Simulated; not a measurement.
All numbers below come from an electronic-structure code, DFT PBE, scalar-relativistic, plane waves, PAW. Settings: cutoff 420 eV, Γ-centred meshes spaced at most about 0.3 Å⁻¹, and about 0.25 Å⁻¹ or finer for metals (2π included), Gaussian smearing. No spin polarisation.

All energies are static (0 K, no zero-point motion).

Two relaxed structures of ZrF:

1.

```yaml
crystal:
  lattice:
    - [3.14198, 0.00000, 0.00000]
    - [-1.57099, 2.72104, 0.00000]
    - [0.00000, 0.00000, 7.62524]
  atoms:
    - { symbol: Zr, position: [0.33333, 0.66667, 0.04350] }
    - { symbol: Zr, position: [0.66667, 0.33333, 0.54350] }
    - { symbol: F, position: [0.33333, 0.66667, 0.33860] }
    - { symbol: F, position: [0.66667, 0.33333, 0.83860] }
```

2.

```yaml
crystal:
  lattice:
    - [1.36881, -3.05678, 0.00000]
    - [1.36881, 3.05678, 0.00000]
    - [0.00000, 0.00000, 3.89041]
  atoms:
    - { symbol: Zr, position: [0.50000, 0.50000, 0.50000] }
    - { symbol: F, position: [0.00000, 0.00000, 0.00000] }
```

Task: Which would you expect to be lower, and how large is the difference?

Result: Cell 1 is lower, by 44 meV/atom. Cell 1 has space group P6_3mc (No. 186), 16.3 Å³/atom and no gap on its mesh; cell 2 has space group Cmmm (No. 65), 16.3 Å³/atom and no gap. In cell 1, Zr has 1 F at 2.25 Å, 3 F at 2.39 Å and 6 Zr at 3.14 Å; F is surrounded by 1 Zr at 2.25 Å and 3 Zr at 2.39 Å. In cell 2, around Zr lie 4 F at 2.38 Å and 2 Zr at 2.74 Å; F is surrounded by 4 Zr at 2.38 Å and 2 F at 2.74 Å. Both come from invented guesses. The lowest form computed isn't among them: it has the litharge type, space group P4/nmm (No. 129), 15.6 Å³/atom and lies 0.45 eV/atom below the best shown.

In Cmmm an odd number of electrons in the primitive cell allows no gap without spin; a larger cell or a magnetic state could open one. A magnetic state wasn't ruled out in cells without spin, among them Cmmm. Cells relaxed within their symmetry can be saddle points. Some structure types and database cells were kept out of the candidates from the start, so a known form may be missing.
